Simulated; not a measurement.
## Calculated with an electronic-structure code: BP, settings compared

Input:

```yaml
crystal:
  lattice:
    - [0.0, 2.378372, 2.378372]
    - [2.378372, 0.0, 2.378372]
    - [2.378372, 2.378372, 0.0]
  atoms:
    - { symbol: P, position: [0.25, 0.25, 0.25] }
    - { symbol: B, position: [0.0, 0.0, 0.0] }
  symmetry: { tolerance: 0.0003 }
kpoints:
  mp_grid: { grid: [7, 7, 7], shift: [0, 0, 0] }
magnetization:
  spin_polarized: false
scf:
  occupations: { method: methfessel_paxton, width: 0.053 }
hamiltonian:
  pseudopotentials: { kind: paw }
  xc: pbe
basis:
  ecutwfc: 420
output:
  forces: true
  stress: true
  eigenvalues: true
```

Launch command:

```bash
dft run input.yaml --threads 1 --pin off --max-ram 2560MiB --backend cpu --events-out ev --progress --plain --runs-dir out
```

Origin of the cell: a known structure type with other elements, at an estimated volume, so it need not be a known compound.

Output of this run (shortened):

```
SCF iter   1: F=—  HF=-912.244577 eV  Δρ=1.24e-3  dr2=3.76e-4
SCF iter   2: F=—  HF=-912.244504 eV  S|Δr|=    0.00e0  Δρ=1.00e-3  dr2=3.24e-4
SCF iter   3: F=—  HF=-912.244423 eV  S|Δr|=    0.00e0  Δρ=4.90e-4  dr2=4.60e-5
SCF iter   4: F=—  HF=-912.244444 eV  S|Δr|=    0.00e0  Δρ=2.71e-4  dr2=2.83e-5
SCF iter   5: F=—  HF=-912.244438 eV  S|Δr|=    0.00e0  Δρ=1.49e-4  dr2=8.53e-6
SCF iter   6: F=—  HF=-912.244436 eV  S|Δr|=    0.00e0  Δρ=6.20e-5  dr2=1.48e-6
SCF iter   7: F=-912.244436 eV  HF=-912.244436 eV  S|Δr|=    0.00e0  Δρ=1.54e-5  dr2=9.15e-8
SCF 1 converged in 7 iterations: F = -912.244436 eV  dr2 = 9.15e-8
SCF converged after 7 iterations
Stability not checked: this state was not tested for a lower state beside it, because cold or Methfessel-Paxton smearing, or corrected tetrahedra, fill the levels in a way that the test cannot read (fill_not_monotonic; […]
Free energy (F): -912.244436 eV
Harris-Foulkes:  -912.244436 eV  (|F-HF|=6.83e-8)
Internal energy: -912.244436 eV  (E = F + TS)
E sigma→0 (E₀):  -912.244436 eV
Fermi energy:    8.152961 eV
--- Per-component energies (eV) ---
  E_band       = 11.785647
  E_kinetic    = 115.177449
  E_local      = -78.069140  (includes V_loc(G=0)·N_el)
  E_nonlocal   = 44.295013
  E_hartree    = 18.946619
  E_xc         = -92.591549
  E_vxc        = -97.573691  (∫ρ·V_xc dr)
  E_paw        = -647.639945  (= ΣΔE_a)
  E_vpaw       = -9.937472  (= ΣTr[D̂ρ^β])
  E_aug_tail   = 0.000001  (compensation charges beyond the density's cutoff)
  E_ewald      = -272.362883
  E_smearing   = 0.000000  (= −TS)
  Σ components = -912.244436   (vs F -912.244436, Δ=0.00e0)
--- Forces (eV/Å), atoms counted from 1 ---
  atom   1  P     -0.000000     0.000000     0.000000
  atom   2  B      0.000000    -0.000000     0.000000
  max |Σ_I F_I| component: 2.96e-16 eV/Å
--- Stress (GPa, compression-positive) ---
      -16.747576      -0.000000      -0.000000
       -0.000000     -16.747576       0.000000
       -0.000000       0.000000     -16.747576
  P = ⅓ Tr σ = -16.7476 GPa (-167.476 kbar)
```

The same input was run again with these changes:

1. `accuracy` default → medium; `kpoints.mp_grid.grid` [7, 7, 7] → [2, 2, 2]
2. `scf.n_extra_bands` default → 1
3. `scf.mixing.preconditioner` default → kerker; `hamiltonian.xc` pbe → revpbe; `basis.xc_grid` default → 3
4. `scf.mixing` default → { algorithm: anderson, beta: 0.95, ndim: 1, preconditioner: none }; `scf.max_iter` default → 100

| run | end | SCF iterations | P (GPa) | max force component (eV/Å) | moment (μB) | ΔE(σ→0) (meV/atom) |
| --- | --- | --- | --- | --- | --- | --- |
| base | converged | 7 | -16.75 | 0.000 | – | 0 |
| 1 | converged | 6 | -5.01 | 0.000 | – | 1286.85 |
| 2 | converged | 5 | -16.75 | 0.000 | – | 0.00 |
| 3 | converged | 5 | -14.99 | 0.000 | – | – |
| 4 | SCF not converged | 100 | – | – | – | – |

Energies are compared only where functional, datasets, charge and starting cell are the same.

Not properties of the system: run 1 (too coarse or loose: `kpoints.mp_grid.grid` = [2, 2, 2]).

Run 3: forces of this functional can be a tenth off on datasets made under PBE.

The base run ran for 0.57 s of wall time on 1 CPU thread(s) of a shared host, from the program's own first density.
